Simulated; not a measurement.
Is this CaW3 structure a true minimum?

All numbers below come from an electronic-structure code, DFT PBE, scalar-relativistic, plane waves, PAW. Settings: cutoff 420 eV, Γ-centred mesh 8×8×8 on the computed 8-atom cell, Gaussian smearing of 0.10 eV; no spin polarisation.

The cell below (8 atoms, Pm-3n (No. 223)) is relaxed within its symmetry. It is a trial structure, and others of CaW3 can lie lower.

```
Ca W
1.0
     5.24856    0.00000    0.00000
     0.00000    5.24856    0.00000
     0.00000    0.00000    5.24856
Ca W
2 6
Direct
  0.00000 0.00000 0.00000
  0.50000 0.50000 0.50000
  0.00000 0.50000 0.25000
  0.00000 0.50000 0.75000
  0.25000 0.00000 0.50000
  0.75000 0.00000 0.50000
  0.50000 0.75000 0.00000
  0.50000 0.25000 0.00000
```

For the test it was strained at random by about 1.5 %, the atoms were moved at random (σ = 0.05 Å), and all was relaxed without symmetry on a coarse k mesh with 0.1 eV smearing.

For metals, differences of a few meV/atom aren't resolved. Spin–orbit coupling is left out.

Q: What happens?

A: It doesn't return. The energy falls by 217 meV/atom on that mesh, the volume changes by +7.6 %, and the end has space group C2 (No. 5) at a loose tolerance.

Cost: 3 runs of about 16 core-minutes in all, on Arm Neoverse V1 (shared hosts).